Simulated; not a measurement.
Two states of NiRu₂F₆

```yaml
crystal:
  lattice:
    - [0.00434, -2.88496, 4.18570]
    - [2.30991, -1.63727, -4.16215]
    - [3.28001, 1.69011, 4.20385]
  atoms:
    - { symbol: Ru, position: [0.99801, 0.99255, 0.98317] }
    - { symbol: Ru, position: [0.49832, 0.49052, 0.49518] }
    - { symbol: F, position: [0.40940, 0.91266, 0.74458] }
    - { symbol: F, position: [0.11280, 0.24732, 0.74202] }
    - { symbol: F, position: [0.73058, 0.59864, 0.76284] }
    - { symbol: F, position: [0.59202, 0.09028, 0.25518] }
    - { symbol: F, position: [0.89260, 0.74620, 0.25254] }
    - { symbol: F, position: [0.25502, 0.41637, 0.25278] }
    - { symbol: Ni, position: [0.74104, 0.13993, 0.55458] }
```

The numbers come from plane-wave PAW DFT: PBE, with U_eff = 6.43 eV on Ni d, U_eff = 3.81 eV on Ru d (all-electron-ortho-atomic projectors), 420 eV, 4×4×4 (shifted by 0.5, 0, 0 steps) k points, fermi-dirac occupations (width 0.1 eV). Nothing was relaxed.

State A: no moments (no spin polarisation). State B: Ni9 up (collinear spin).

Which state is lower, and how do they differ?

State B is lower by 206.4 meV an atom at zero smearing; in free energy at this smearing B lies -203.7 meV an atom from A.

```csv
state,free energy (meV/atom),largest moment in a small sphere (μB),net moment (μB/cell),gap on mesh (eV),pressure (GPa),largest force (eV/Å)
A,203.7,0.00,0.00,0.53,17.0,3.58
B,0.0,1.59,2.00,1.80,19.2,6.12
```

Origin: a cell with a point defect, so it need not be a known compound. Caveats: an odd or shifted mesh can miss the band edges, so this level's true gap may be smaller; atoms or cell far from equilibrium; gaps of Fe, Co and Ni magnets come out low on these datasets.

Cost: of two timed runs behind this (inputs of 9 atoms), the shorter took 19 s of wall time and the longer 35 s, on 2 threads of Arm Neoverse V2. Launch command: `dft run input.yaml --threads 2 --pin off --max-ram 5120MiB --backend cpu --events-out ev --progress --plain --runs-dir out`. The hosts were shared with other jobs. The program was a development build.
